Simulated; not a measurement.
**Is this structure of Rb2HBr6 stable?**

Atoms and cell were relaxed at zero pressure (-10.2 % in volume from the start). The relaxed cell:

```
CELL_PARAMETERS angstrom
0.00000 5.04811 5.04811
5.04811 0.00000 5.04811
5.04811 5.04811 0.00000
ATOMIC_POSITIONS crystal
Rb 0.25000 0.25000 0.25000
Rb 0.75000 0.75000 0.75000
Br 0.75614 0.24386 0.24386
Br 0.24386 0.75614 0.24386
Br 0.24386 0.75614 0.75614
Br 0.75614 0.24386 0.75614
Br 0.24386 0.24386 0.75614
Br 0.75614 0.75614 0.24386
H 0.00000 0.00000 0.00000
```

Space group Fm-3m (No. 225); conventional cell a = 10.096 Å, b = 10.096 Å, c = 10.096 Å, α = 90.00°, β = 90.00°, γ = 90.00°.

Method: r2SCAN, PAW datasets, plane waves to 500 eV, 6×6×6 Γ-centred mesh, fermi-dirac occupations of width 0.100 eV. Spin: none; no U, no spin-orbit coupling.

Problem. What is its formation energy?

Solution. -0.459 eV an atom at 0 K against the elements' lowest computed crystals and the free molecules of gases, with no empirical correction.

Problem. Is it stable against splitting into other phases?

Solution. Among the phases that we computed and relaxed alike, the lowest mixture with other formulas is 33 % Br + 22 % HBr + 44 % RbBr (shares of atoms). The cell lies 485 meV an atom above it, so it would gain by splitting into them.

The start was: a known structure type with other elements put in, at an estimated volume. An invented cell need not be a known compound.

Caveats: an odd electron count without spin, so a state with a moment may lie lower; differences under 20 meV an atom lie within the error of meshes and cutoff; the relaxation keeps the start's symmetry, so a distorted cell may lie lower; a metal without spin among anions, where moments or a distortion may lower the energy; zero-point energy is left out, some tens of meV an atom in hydrides, and rivals outside our set may lie lower.

Time and hardware: the run behind this (9 atoms in its input) took 63 s (wall time) on 2 threads (processor not recorded). Launch command: `dft run input.yaml --threads 2 --pin off --max-ram 2560MiB --backend cpu --events-out ev --progress --plain --runs-dir out`. The program was a development build.
